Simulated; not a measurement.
## ScBi in the F-43m structure: from stress constants e to strain constants d (computed with an electronic-structure code)

Space group F-43m (No. 216), 2 atoms in the cell of the first input below: a = 4.697 Å, b = 4.697 Å, c = 4.697 Å, α = 60.00°, β = 60.00°, γ = 60.00°.

The structure was started from a prototype and need not be a known phase, relaxed without spin–orbit coupling to zero pressure (pressure 0.0 GPa with this functional, without spin–orbit coupling). Functional: PBEsol.

Input:

```yaml
crystal:
  lattice:
    - [0.0, 3.3213856227, 3.3213856227]
    - [3.3213856227, 0.0, 3.3213856227]
    - [3.3213856227, 3.3213856227, 0.0]
  atoms:
    - { symbol: Sc, position: [0.0, 0.0, 0.0] }
    - { symbol: Bi, position: [0.25, 0.25, 0.25] }
basis:
  ecutwfc: 420
  ecutrho_ratio: 4
kpoints:
  mp_grid: { grid: [10, 10, 10] }
hamiltonian:
  xc: pbesol
scf:
  occupations: { method: fixed }
output:
  forces: true
  stress: true
  eigenvalues: true
  polarization: {}
elastic:
  mode: relaxed_ion
  stencil: two_point
```

```bash
dft run input.yaml --threads 4 --pin off --max-ram 9216MiB --backend cpu --events-out ev --progress --plain --runs-dir out
```

Time: 77 s on 4 threads of Arm Neoverse V2 (shared host), peak memory 0.73 GiB.

Elastic constants with relaxed ions (GPa, engineering shears):

|  | xx | yy | zz | yz | xz | xy |
| --- | --- | --- | --- | --- | --- | --- |
| xx | 40.7 | 38.7 | 38.7 | 0.0 | 0.0 | 0.0 |
| yy | 38.7 | 40.7 | 38.7 | 0.0 | 0.0 | 0.0 |
| zz | 38.7 | 38.7 | 40.7 | 0.0 | 0.0 | 0.0 |
| yz | 0.0 | 0.0 | 0.0 | 2.6 | 0.0 | 0.0 |
| xz | 0.0 | 0.0 | 0.0 | 0.0 | 2.6 | 0.0 |
| xy | 0.0 | 0.0 | 0.0 | 0.0 | 0.0 | 2.6 |

Proper piezoelectric stress tensor e (C/m²):

|  | xx | yy | zz | yz | xz | xy |
| --- | --- | --- | --- | --- | --- | --- |
| x | 0.000 | 0.000 | 0.000 | 0.129 | 0.000 | 0.000 |
| y | 0.000 | 0.000 | 0.000 | 0.000 | 0.129 | 0.000 |
| z | 0.000 | 0.000 | 0.000 | 0.000 | 0.000 | 0.129 |

Signs follow the polarity of the cell as typed: the inverted crystal has all signs reversed.

Task: Which piezoelectric strain constant d is largest in size (symmetry may tie others with it)?

Result: d = e C⁻¹ gives d(x; yz) = 50.0 pC/N, tied by symmetry with others. It is large because the crystal is soft to this strain: 1/(C⁻¹) for yz is 2.6 GPa, against 41 GPa for the stiffest diagonal constant.

```
    xx   yy   zz    yz    xz    xy
x  0.0  0.0  0.0  50.0   0.0   0.0
y  0.0  0.0  0.0   0.0  50.0   0.0
z  0.0  0.0  0.0   0.0   0.0  50.0
```

Caveats: no phonons were computed, so distortions that enlarge the cell are untested, and the real phase may be another, perhaps a centrosymmetric one without piezoelectricity; no spin-orbit coupling, which matters for these elements; one direction is soft, so d depends strongly on the cell and, in layered crystals, on dispersion forces that the functional lacks.
